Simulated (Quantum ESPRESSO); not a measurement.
TePd:

```
CELL_PARAMETERS angstrom
3.63109 0.00000 0.00000
0.00000 3.63109 0.00000
0.00000 0.00000 3.63109
ATOMIC_POSITIONS crystal
Pd 0.00000 0.00000 0.00000
Te 0.50000 0.50000 0.50000
```

Measurements of this composition are mostly on another form, of space group No. 194.

Base run:

```yaml
Program: Quantum ESPRESSO 7.5
Functional: LDA
Potentials_or_basis: unnamed-code NC SR PBE
Cutoff: 1116 eV
Density_cutoff: 4463 eV
k_mesh: 5 × 5 × 5
Occupations: gaussian, width 0.05 eV
Spin: collinear spin, ferromagnetic start
Starting_moments: "[2.0, 0.0] μB"
Hubbard_terms: Pd d U = 4 eV
```

Its results: band gap on the k mesh none (metal or under the smearing width); pressure -16.1 GPa; net moment 0.00 μB per cell.

Task: After a change of settings the same cell gave: band gap on the k mesh none (metal or under the smearing width); pressure -8.5 GPa; net moment 0.02 μB per cell. Which change was it?
A. functional from LDA to revPBE
B. functional from LDA to PBEsol
C. functional from LDA to PW91
D. functional from LDA to PBE

Result: A.

revPBE binds less tightly than LDA, so the same cell stands under more pressure.

Caveats: the potentials were made for another functional, which shifts forces and pressure; the U is typed as a test and isn't derived for this compound.

Wall time of the runs with 2 atoms in the input: RPBE+U single point, 21 s; revPBE+U single point, 21 s; PBE+U single point, 23 s; LDA+U single point, 26 s; PBEsol+U single point, 30 s; PW91+U single point, 30 s. They ran on 2 MPI ranks of Intel Xeon at 2.7 GHz. This isn't a like-for-like benchmark. The hosts were shared with other jobs.
